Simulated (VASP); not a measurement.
Input of a VASP 6.6.1 run:

INCAR

```
SYSTEM = CuO
ALGO = Normal
EDIFF = 1E-6
ENCUT = 520
GGA = CA
ICORELEVEL = 1
ISIF = 2
ISMEAR = 0
LASPH = .True.
LCHARG = .False.
LREAL = .False.
LWAVE = .False.
NELM = 60
PREC = Accurate
SIGMA = 0.02
```

The input KPOINTS:

```
k-points
0
Gamma
  11 11 10
  0 0 0
```

Contents of POSCAR:

```
CuO
1.0
    2.8363251100      0.0000000000      0.0000000000
   -1.4181625500      2.4563296000      0.0000000000
    0.0000000000      0.0000000000      2.7681127800
Cu O
1 1
Direct
    0.0000000000      0.0000000000      0.0000000000
    0.6666666667      0.3333333333      0.5000000000
```

Potentials or basis: VASP PAW LDA potentials, release 64 (Cu, O).

Run with:

```console
$ cat potpaw_LDA.64/Cu/POTCAR potpaw_LDA.64/O/POTCAR > POTCAR
$ mpirun -np 1 vasp_std > vasp.out
```

Task: Estimate the pressure.

Result: -16.1 GPa.

Task: Estimate the band gap on the k mesh.

Result: None (metal or under the smearing width).

Core levels (eV, on the scale of the bands):
```
atom                                                  levels
1 Cu  1s -8798.8, 2s -1050.1, 2p -907.3, 3s -105.5, 3p -63.5
 2 O                                               1s -496.4
```

Caveat: so large a pressure means that the cell lies far from this level's equilibrium, or that cutoff or potentials fall short; an odd number of electrons without spin polarisation forces a metal; a magnetic or distorted state may lie lower; the run has no spin polarisation; semilocal functionals often make such compounds metallic where correlation or magnetic order opens a gap, which also shifts bond lengths. With open d or f shells a metallic result of LDA can be an artefact of self-interaction; +U or a hybrid may open a gap.

Run time: the VASP run behind this (2 atoms in its input) needed 12 s (wall time) on one MPI rank of AMD EPYC 9R45 (Zen 5). The host was shared with other jobs.
